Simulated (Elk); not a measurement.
Band table of Ba (fcc type), speed of light × 0.75

```yaml
crystal:
  lattice:
    - [0.00000, 2.99722, 2.99722]
    - [2.99722, 0.00000, 2.99722]
    - [2.99722, 2.99722, 0.00000]
  atoms:
    - { symbol: Ba, position: [0.00000, 0.00000, 0.00000] }
```

This is a prototype cell at a chosen volume, and whether it is the ground state is a separate question.

Computed with Elk 11.2.3 (with local patches); functional LDA, scalar-relativistic. Settings: a Γ-centred 11×11×11 k mesh, Fermi–Dirac smearing of 0.082 eV, R·Kmax = 7.5, lmax = 8, sphere radii Ba 2.60 bohr, no spin polarisation. Methods: all-electron APW+lo with Dirac cores.

This run: fcc, speed of light scaled by 0.75.

The speed of light is scaled for the sake of the experiment; factors under 1 make relativity stronger than in nature.

Spin–orbit coupling is left out of the bands (the Dirac cores keep it), which matters for the heavy atoms. Elk's basis wasn't converged run by run.

Path points, in fractions of the reciprocal vectors: Γ (0.000, 0.000, 0.000), X (0.500, 0.000, 0.500), U (0.625, 0.250, 0.625), K (0.375, 0.375, 0.750), L (0.500, 0.500, 0.500), W (0.500, 0.250, 0.750). The distance column jumps between branches of the path. Levels in eV from the Fermi level; bands 7 to 16, counted from the lowest band of the run. The gap is zero.

```
# k(1/Å) point b7 b8 b9 b10 b11 b12 b13 b14 b15 b16
0.000 Γ -13.64 -13.64 -13.64 -3.34 2.08 2.08 2.08 4.04 4.04 5.05
0.150 - -13.68 -13.65 -13.65 -3.19 1.84 2.16 2.16 3.70 4.10 5.38
0.299 - -13.79 -13.69 -13.69 -2.75 1.34 2.41 2.41 2.95 4.25 6.12
0.449 - -13.93 -13.74 -13.74 -2.12 0.82 2.18 2.82 2.82 4.50 6.97
0.599 - -14.08 -13.80 -13.80 -1.46 0.37 1.68 3.38 3.38 4.82 7.74
0.749 - -14.21 -13.85 -13.85 -1.07 0.03 1.74 4.09 4.09 5.18 7.69
0.898 - -14.29 -13.89 -13.89 -1.02 -0.18 2.27 4.92 4.92 5.49 6.88
1.048 X -14.32 -13.90 -13.90 -1.04 -0.25 2.60 5.63 5.67 5.67 6.08
1.172 - -14.31 -13.92 -13.89 -0.95 -0.18 2.45 4.87 5.31 5.93 6.30
1.295 - -14.27 -13.98 -13.87 -0.72 0.02 2.09 4.18 4.68 5.56 6.87
1.419 U -14.21 -14.06 -13.84 -0.40 0.26 1.68 3.60 4.23 5.08 7.61
2.061 K -14.21 -14.06 -13.84 -0.40 0.26 1.68 3.60 4.23 5.08 7.61
2.200 - -14.14 -14.12 -13.80 -0.05 0.33 1.28 3.11 4.32 4.50 7.76
2.339 - -14.18 -14.02 -13.76 -0.26 0.61 1.00 2.80 3.92 5.14 7.29
2.478 - -14.16 -13.91 -13.72 -0.90 0.88 1.14 2.69 3.39 5.98 6.53
2.616 - -14.07 -13.82 -13.69 -1.61 0.93 1.68 2.77 2.94 5.01 6.75
2.755 - -13.94 -13.74 -13.66 -2.28 1.15 2.11 2.57 3.03 4.27 6.54
2.894 - -13.79 -13.68 -13.65 -2.83 1.51 2.25 2.30 3.42 3.98 5.94
3.033 - -13.68 -13.65 -13.64 -3.21 1.89 2.13 2.14 3.84 4.00 5.33
3.172 Γ -13.64 -13.64 -13.64 -3.34 2.08 2.08 2.08 4.04 4.04 5.05
3.324 - -13.69 -13.64 -13.64 -3.18 1.87 2.15 2.15 3.90 3.90 5.38
3.475 - -13.84 -13.66 -13.66 -2.75 1.46 2.28 2.28 3.70 3.70 5.76
3.626 - -14.03 -13.69 -13.69 -2.17 1.14 2.27 2.27 3.84 3.84 5.45
3.778 - -14.20 -13.71 -13.71 -1.63 1.10 2.10 2.10 4.38 4.38 5.15
3.929 - -14.33 -13.73 -13.73 -1.32 1.32 1.95 1.95 5.06 5.11 5.11
4.080 L -14.37 -13.73 -13.73 -1.24 1.49 1.89 1.89 5.11 5.59 5.59
4.204 - -14.36 -13.76 -13.74 -1.13 1.30 1.84 1.98 5.27 5.47 5.73
4.327 - -14.33 -13.83 -13.76 -0.82 0.91 1.66 2.23 5.07 5.55 6.18
4.451 - -14.27 -13.93 -13.79 -0.36 0.51 1.39 2.59 4.58 5.79 6.20
4.574 - -14.21 -14.03 -13.84 0.16 0.20 1.14 2.76 4.48 5.98 6.23
4.698 - -14.15 -14.09 -13.89 -0.01 0.66 0.97 2.51 5.13 6.10 6.26
4.821 W -14.12 -14.12 -13.91 -0.07 0.91 0.91 2.30 6.10 6.15 6.15
4.952 - -14.20 -14.04 -13.91 -0.28 0.43 1.45 2.68 5.98 6.09 6.24
5.083 - -14.26 -13.96 -13.90 -0.66 0.06 1.99 3.57 5.82 6.09 6.25
5.214 - -14.31 -13.92 -13.90 -0.94 -0.17 2.42 4.64 5.71 6.08 6.15
5.345 X -14.32 -13.90 -13.90 -1.04 -0.25 2.60 5.63 5.67 5.67 6.08
```

Time and hardware: the Elk run behind this needed 22 s on one thread of Intel Xeon Platinum 8259CL (Skylake/Cascade Lake). Command: `OMP_NUM_THREADS=1 elk`. The host was shared with other jobs, which can slow a run.
